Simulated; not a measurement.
input.yaml

```yaml
crystal:
  lattice:
    - [0.0, 2.0044799193, 2.0044799193]
    - [2.0044799193, 0.0, 2.0044799193]
    - [2.0044799193, 2.0044799193, 0.0]
  atoms:
    - { symbol: Re, position: [0.0, 0.0, 0.0] }
hamiltonian:
  xc: lda
  pseudopotentials:
    kind: paw
    paw:
      Re: "pseudopotentials/Re.paw"
basis:
  ecutwfc: 420
  fft_grid_basis: typed
kpoints:
  mp_grid: { grid: [16, 16, 16], shift: [0, 0, 0] }
magnetization:
  spin_polarized: false
scf:
  occupations: { method: fermi_dirac, width: 0.1 }
  lower_state_search: "off"
output:
  stress: true
```

Output

```
Warning: the record states the generating functional pbe (its physics header spells it `PBE`), which answers neither for hamiltonian.xc's functional nor for the lda family's — results may be inconsistent (PPs are generated against a specific XC)
Engine: dft, aarch64-unknown-linux-gnu
Pseudopotentials: kind: paw
Pseudopotential: Re, paw, valence charge 15, recommended cutoff 420 eV (normal) 
Functional definition: SPW92
  exchange = slater_x
  correlation = pw_c
Crystal: 1 atoms, lattice volume = 16.108 Å³
Basis set: ecut = 420 eV, 331 PW (Γ)
Bands: 12, of which v1, the nominal top of the filled ones, is band 8 counted from 1 (7 counted from 0)
Symmetry: 48 space group operations
Space group: Fm-3m (ITA 225), of the structure as read, at distance tolerance 2.5e-5 Å
k-points: 145 of 4096
Non-local potential: Re, projectors of the file, l = 0: 3, l = 1: 2, l = 2: 2, l = 3: 1
PAW form: soft (Blöchl's): semilocal exchange-correlation on the pseudo side does not see the compensation charge
PAW frozen core: Re, regenerated for the run's functional, and the local potential with it (the file was generated under x = pbe(κ = 0.804, μ = 0.2195149727645171), c = pbe(β = 0.06672455060314922))
PAW one-centre angular grid: Re, 590 points (default); XC on 64 Gauss nodes
Initial density: superposition of atomic densities (neutral atoms: chi_scale 0, normalization atom), corrected by the library's trained network
Initial wavefunctions: pseudopotential atomic-orbital guess
Functional: x = slater, c = lda
SCF iter   1: F=—  HF=-10607.386346 eV  |F-HF|=—  |Δ(HF+E_count)|=         —  Δρ=7.96e-3  dr2=4.88e-3  ethr=1.77e-3  ⟨swp⟩=5.0  Hψ=9102  notcnv=0
SCF iter   2: F=—  HF=-10607.385373 eV  |F-HF|=—  |Δ(HF+E_count)|=   9.73e-4  Δρ=3.42e-3  dr2=3.83e-4  ethr=3.25e-5  ⟨swp⟩=1.8  Hψ=3259  notcnv=0  defer=1
SCF iter   3: F=—  HF=-10607.385461 eV  |F-HF|=—  |Δ(HF+E_count)|=   8.87e-5  Δρ=1.14e-3  dr2=4.31e-5  ethr=2.56e-6  ⟨swp⟩=1.0  Hψ=1736  notcnv=0  defer=1
SCF iter   4: F=—  HF=-10607.385474 eV  |F-HF|=—  |Δ(HF+E_count)|=   1.25e-5  Δρ=3.04e-5  dr2=3.38e-8  ethr=2.88e-7  ⟨swp⟩=1.0  Hψ=1736  notcnv=0  defer=1
iter 5 did not close the SCF: its close was put off for the readings that it lacked (scf_convergence_deferred on its scf_iter line)
SCF iter   5: F=-10607.385474 eV  HF=-10607.385474 eV  |F-HF|=2.55e-10  |Δ(HF+E_count)|=   3.56e-8  Δρ=5.32e-6  dr2=7.03e-10  ethr=2.25e-10  ⟨swp⟩=2.0  Hψ=2854  notcnv=0  defer=1
SCF iter   6: F=-10607.385474 eV  HF=-10607.385474 eV  |F-HF|=1.82e-12  |Δ(HF+E_count)|=  1.58e-10  Δρ=7.07e-7  dr2=9.74e-12  ethr=4.69e-12  ⟨swp⟩=1.1  Hψ=5027  notcnv=0
SCF 1 converged in 6 iterations: F = -10607.385474 eV  dr2 = 9.74e-12
SCF converged after 6 iterations
Free energy (F): -10607.385474 eV
Harris-Foulkes:  -10607.385474 eV  (|F-HF|=1.82e-12)
Internal energy: -10607.356870 eV  (E = F + TS)
E sigma→0 (E₀):  -10607.371172 eV
Entropy (-TS):   -0.028604 eV (-28.604 meV/atom)
Fermi energy:    21.447870 eV
--- Per-component energies (eV) ---
  E_band       = -111.170242
  E_kinetic    = 536.642436
  E_local      = -838.995990  (includes V_loc(G=0)·N_el)
  E_nonlocal   = 54.254871
  E_hartree    = 293.685753
  E_xc         = -399.058078
  E_vxc        = -302.411457  (∫ρ·V_xc dr)
  E_paw        = -8401.531361  (= ΣΔE_a)
  E_vpaw       = -148.031520  (= ΣTr[D̂ρ^β])
  E_aug_tail   = -0.000066  (compensation charges beyond the density's cutoff)
  E_ewald      = -1852.673511
  E_core_change = 0.319076  (= ΣΔE_core)
  E_smearing   = -0.028604  (= −TS)
  E_closure    = 0.000000  (closes the sum)
  Σ components = -10607.385474   (vs F -10607.385474, Δ=0.00e0)
--- Stress (GPa, compression-positive) ---
      -35.423318       0.000000      -0.000000
        0.000000     -35.423318       0.000000
        0.000000       0.000000     -35.423318
  P = ⅓ Tr σ = -35.4233 GPa (-354.233 kbar)
```

Timing: the run behind this took 0.69 s of wall time on 2 threads of Arm Neoverse V2. The host was shared, and the program was a development build.
